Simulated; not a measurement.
All numbers below come from DFT PBE, scalar-relativistic, plane waves, PAW. All cells share a 420 eV cutoff and Γ-centred k meshes spaced at most about 0.3 Å⁻¹ (about 0.25 or finer for metals, 2π included). No spin polarisation.

Temperature and zero-point effects are left out.

Question: Which of these relaxed structures of Ta3H is the lowest in energy?
1. Space group Im-3m (No. 229), cubic, a = 5.148 Å. Ta has 2 H at 2.57 Å, 4 Ta at 2.57 Å, 4 H at 3.64 Å and 8 Ta at 3.64 Å; H is surrounded by 6 Ta at 2.57 Å.
2. Space group P4/mmm (No. 123), tetragonal, a = 2.793 Å, c = 7.520 Å. Ta on a site of symmetry 4mm is surrounded by 4 H at 2.42 Å, 5 Ta at 2.79–2.80 Å and 4 Ta at 3.08 Å; Ta on a site of symmetry 4/mmm is surrounded by 4 Ta at 2.79 Å and 8 Ta at 3.08 Å; H has 8 Ta at 2.42 Å and 4 H at 2.79 Å.
3. Space group P6/mmm (No. 191), hexagonal, a = 4.610 Å, c = 3.365 Å. Ta on a site of symmetry -6m2 is surrounded by 3 H at 2.66 Å, 3 Ta at 2.66 Å, 6 Ta at 3.15 Å and 2 Ta at 3.36 Å; Ta on a site of symmetry 6/mmm has 2 H at 1.68 Å, 12 Ta at 3.15 Å and 2 Ta at 3.36 Å; around H lie 2 Ta at 1.68 Å and 6 Ta at 2.66 Å.
4. Space group Fm-3m (No. 225), cubic, a = 6.360 Å. Around Ta on a site of symmetry -43m lie 4 H at 2.75 Å, 4 Ta at 2.75 Å and 6 Ta at 3.18 Å; around Ta on a site of symmetry m-3m lie 8 Ta at 2.75 Å and 6 H at 3.18 Å; H has 8 Ta at 2.75 Å and 6 Ta at 3.18 Å.

Answer: 2. The next of these, cell 3, lies 0.43 eV/atom higher. Forms: cell 2 P4/mmm; cell 3 P6/mmm; cell 4 BiF3 (D0_3) type, Fm-3m; cell 1 Im-3m. Counting Ta atoms around H (those within 1.25 times the shortest such distance or 1.15 times the sum of covalent radii, 1.27 where that leaves under three; a plus sign parts nearer from farther groups): cell 2 has H 8; cell 3 has H 2; cell 4 has H 8+6; cell 1 has H 6. All come from invented guesses. Even the lowest of the cells shown lies +0.38 eV/atom against the elements.

These runs have no spin–orbit coupling, which can matter for Ta. With hydrogen, zero-point motion can shift such differences by 10 meV/atom or more. Cells relaxed within their symmetry can be saddle points. Some types were kept out of the candidates beforehand, so the set may lack a known form.
